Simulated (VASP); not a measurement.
Input of a VASP 6.6.1 run:

The input INCAR:

```
SYSTEM = Cr3B4
  ALGO = Normal
  EDIFF = 1E-6
  EDIFFG = -0.01
  ENCUT = 520
  GGA = PE
  IBRION = 2
  ISIF = 3
  ISMEAR = 0
  ISPIN = 2
  KPAR = 8
  LASPH = .TRUE.
  LCHARG = .FALSE.
  LMAXMIX = 4
  LORBIT = 11
  LREAL = .FALSE.
  LWAVE = .FALSE.
  MAGMOM = 3 3 3 0 0 0 0
  NELM = 120
  NSW = 90
  PREC = Accurate
  SIGMA = 0.1
```

File KPOINTS:

```
k-points
0
G
  12 12 4
  0 0 0
```

POSCAR

```
Cr3B4
1.0
    2.9496644500      0.0000000000      0.0000000000
   -1.4748322300      2.5544843500      0.0000000000
    0.0000000000      0.0000000000      7.8890000000
Cr B
3 4
Direct
    0.0000000000      0.0000000000      0.3646850000
    0.0000000000      0.0000000000      0.6353150000
    0.0000000000      0.0000000000      0.0000000000
    0.3333333300      0.6666666700      0.8080872100
    0.3333333300      0.6666666700      0.1919127900
    0.6666666700      0.3333333300      0.1919127900
    0.6666666700      0.3333333300      0.8080872100
```

Potentials or basis: VASP PAW PBE potentials, release 64 (Cr_pv, B).

Run with:

```console
$ cat potpaw_PBE.64/Cr_pv/POTCAR potpaw_PBE.64/B/POTCAR > POTCAR
$ mpirun -np 8 vasp_std > vasp.out
```

Question: Estimate the relaxed cell.

Answer: a = 2.962 Å, b = 2.962 Å, c = 7.836 Å, α = 90.00°, β = 90.00°, γ = 120.00°.

Question: Predict the space group after relaxing (to 0.05 Å).

Answer: P6/mmm (No. 191).

Question: Estimate the net moment.

Answer: 0.15 μB per cell.

Forces in eV/Å, atoms in the order of the input:
```
Cr   0.000  0.000  0.006
Cr   0.000  0.000 -0.006
Cr   0.000  0.000  0.000
B    0.000  0.000  0.003
B    0.000  0.000 -0.003
B    0.000  0.000 -0.003
B    0.000  0.000  0.003
```

The PBE cell relaxation behind this (7 atoms in its input) took 89 s of wall time on 8 MPI ranks of AMD EPYC 9R45 (Zen 5). The host was shared, so the time is rough.
